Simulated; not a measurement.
Input

```yaml
crystal:
  lattice:
    - [2.6774966701, 0.0, 0.0]
    - [0.0, 2.6774966701, 0.0]
    - [0.0, 0.0, 2.6774966701]
  atoms:
    - { symbol: Mo, position: [0.0, 0.0, 0.0] }
hamiltonian:
  xc: blyp
  pseudopotentials:
    kind: paw
    paw:
      Mo: "pseudopotentials/Mo.paw"
basis:
  ecutwfc: 420
  fft_grid_basis: typed
kpoints:
  mp_grid: { grid: [13, 13, 13], shift: [0, 0, 0] }
magnetization:
  spin_polarized: false
scf:
  occupations: { method: fermi_dirac, width: 0.1 }
  lower_state_search: "off"
output:
  stress: true
```

Terminal output

```
Engine: dft, aarch64-unknown-linux-gnu
Pseudopotentials: kind: paw
Pseudopotential: Mo, paw, valence charge 14, recommended cutoff 420 eV (normal) 
Functional definition: BLYP
  parameter beta = 0.0042
  parameter a = 0.04918
  parameter b = 0.132
  parameter c = 0.2533
  parameter d = 0.349
  exchange = b88_x(beta = beta)
  correlation = lyp_c(a = a, b = b, c = c, d = d)
Crystal: 1 atoms, lattice volume = 19.195 Å³
Basis set: ecut = 420 eV, 389 PW (Γ), exchange–correlation on 36×36×36 points (8 copies of the dense FFT grid, shifted against one another)
Bands: 11, of which v1, the nominal top of the filled ones, is band 7 counted from 1 (6 counted from 0)
Symmetry: 48 space group operations
Space group: Pm-3m (ITA 221), of the structure as read, at distance tolerance 2.7e-5 Å
k-points: 84 of 2197
Non-local potential: Mo, projectors of the file, l = 0: 3, l = 1: 2, l = 2: 2, l = 3: 1
PAW form: soft (Blöchl's): semilocal exchange-correlation on the pseudo side does not see the compensation charge
PAW frozen core: Mo, regenerated for the run's functional, and the local potential with it (the file was generated under x = pbe(κ = 0.804, μ = 0.2195149727645171), c = pbe(β = 0.06672455060314922))
PAW one-centre angular grid: Mo, 590 points (default); XC on 64 Gauss nodes
Initial density: superposition of atomic densities (neutral atoms: chi_scale 0, normalization atom), corrected by the library's trained network
Initial wavefunctions: pseudopotential atomic-orbital guess
Functional: x = b88, c = lyp
SCF iter   1: F=—  HF=-4968.160329 eV  |F-HF|=—  |Δ(HF+E_count)|=         —  Δρ=9.89e-3  dr2=2.55e-2  ethr=1.77e-3  ⟨swp⟩=5.0  Hψ=5498  notcnv=0
SCF iter   2: F=—  HF=-4968.154920 eV  |F-HF|=—  |Δ(HF+E_count)|=   5.41e-3  Δρ=5.39e-3  dr2=7.78e-3  ethr=1.82e-4  ⟨swp⟩=1.0  Hψ=1596  notcnv=0
SCF iter   3: F=—  HF=-4968.153392 eV  |F-HF|=—  |Δ(HF+E_count)|=   1.53e-3  Δρ=5.73e-4  dr2=6.64e-5  ethr=5.56e-5  ⟨swp⟩=2.2  Hψ=1165  notcnv=0
SCF iter   4: F=—  HF=-4968.153444 eV  |F-HF|=—  |Δ(HF+E_count)|=   5.24e-5  Δρ=7.32e-5  dr2=4.32e-7  ethr=4.74e-7  ⟨swp⟩=2.2  Hψ=1261  notcnv=0
iter 5 did not close the SCF: its close was put off for the readings that it lacked (scf_convergence_deferred on its scf_iter line)
SCF iter   5: F=-4968.153444 eV  HF=-4968.153444 eV  |F-HF|=1.27e-8  |Δ(HF+E_count)|=   4.92e-7  Δρ=1.31e-5  dr2=1.77e-8  ethr=3.09e-9  ⟨swp⟩=2.0  Hψ=1510  notcnv=0
SCF iter   6: F=-4968.153444 eV  HF=-4968.153444 eV  |F-HF|=2.09e-11  |Δ(HF+E_count)|=   6.38e-9  Δρ=9.71e-7  dr2=1.52e-10  ethr=1.27e-10  ⟨swp⟩=2.0  Hψ=3231  notcnv=0
SCF 1 converged in 6 iterations: F = -4968.153444 eV  dr2 = 1.52e-10
SCF converged after 6 iterations
Free energy (F): -4968.153444 eV
Harris-Foulkes:  -4968.153444 eV  (|F-HF|=2.09e-11)
Internal energy: -4968.121486 eV  (E = F + TS)
E sigma→0 (E₀):  -4968.137465 eV
Entropy (-TS):   -0.031959 eV (-31.959 meV/atom)
Fermi energy:    16.915157 eV
--- Per-component energies (eV) ---
  E_band       = -108.420834
  E_kinetic    = 439.491511
  E_local      = -994.191047  (includes V_loc(G=0)·N_el)
  E_nonlocal   = 144.888473
  E_hartree    = 334.138961
  E_xc         = -178.891101
  E_vxc        = -222.681786  (∫ρ·V_xc dr)
  E_paw        = -3218.259056  (= ΣΔE_a)
  E_vpaw       = -144.205525  (= ΣTr[D̂ρ^β])
  E_aug_tail   = 0.000038  (compensation charges beyond the density's cutoff)
  E_ewald      = -1495.387715
  E_core_change = 0.088450  (= ΣΔE_core)
  E_smearing   = -0.031959  (= −TS)
  E_closure    = -0.000000  (closes the sum)
  Σ components = -4968.153444   (vs F -4968.153444, Δ=0.00e0)
--- Stress (GPa, compression-positive) ---
       -6.800640      -0.000000       0.000000
        0.000000      -6.800640       0.000000
        0.000000       0.000000      -6.800640
  P = ⅓ Tr σ = -6.8006 GPa (-68.006 kbar)
```

Launched by

```sh
dft run input.yaml --threads 2 --pin off --max-ram 5120MiB --backend cpu --events-out ev --progress --plain --runs-dir out
```

On 2 threads of Arm Neoverse V1 (shared host) this took about 0.74 s of wall time and 1.3 s of CPU time.
